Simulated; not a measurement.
Suppose V2O5 takes space group P6/mmm (No. 191), with V on 2d; O on 2c and 3g. The guess for V2O5 was made by a generator: 5-connected net, bridging atoms on its edges.

Method: DFT PBE, scalar-relativistic, plane waves, PAW. Cutoff 420 eV, Γ-centred mesh, Gaussian smearing, no spin polarisation.

The zero of energy is the elements' standard structures at the same level (O₂ as a molecule); no fitted shifts are applied.

Task: Which cell and coordinates does it relax to?

Result:

Space group P6/mmm (No. 191). a = 6.165 Å, b = 6.165 Å, c = 3.655 Å, α = 90.00°, β = 90.00°, γ = 120.00°
| atom | site | symmetry | x | y | z |
| --- | --- | --- | --- | --- | --- |
| V | 2d | -6m2 | 0.3333 | 0.6667 | 0.5000 |
| O | 2c | -6m2 | 0.3333 | 0.6667 | 0.0000 |
| O | 3g | mmm | 0.0000 | 0.5000 | 0.5000 |

Around V lie 5 O at 1.78–1.83 Å; O on a site of symmetry -6m2 has 2 V at 1.83 Å; O on a site of symmetry mmm is surrounded by 2 V at 1.78 Å. Another local minimum with the same sites may exist.

Task: And its energy and gap?

Result: The energy over the elements is −2.140 eV/atom. The gap on the 6×6×10 mesh of the 7-atom cell is 0.17 eV. A negative formation energy is needed for stability but isn't enough: competing phases decide.

The last run used Gaussian smearing of 0.01 eV. Kohn–Sham gaps at this level usually fall short of measured ones. No Hubbard U is applied to the 3d shell of V. Trial moments died out on the coarse mesh, so the last step has no spin; another magnetic start might hold. Small gaps are read on the mesh alone, and bands can cross between its points. A structure relaxed within its symmetry needn't be a true minimum.

Wall time of the runs with 7 atoms in the input, where recorded: PBE single point, 15 s; PBE cell relaxation (3 runs), 7.5 to 73 s each. They ran on one thread of Arm Neoverse V1. Launch command: `dft run input.yaml --threads 1 --pin off --max-ram 2560MiB --backend cpu --events-out ev --progress --plain --runs-dir out`. The times give a sense of scale, and aren't a controlled comparison. The hosts were shared with other jobs. The program was a development build.
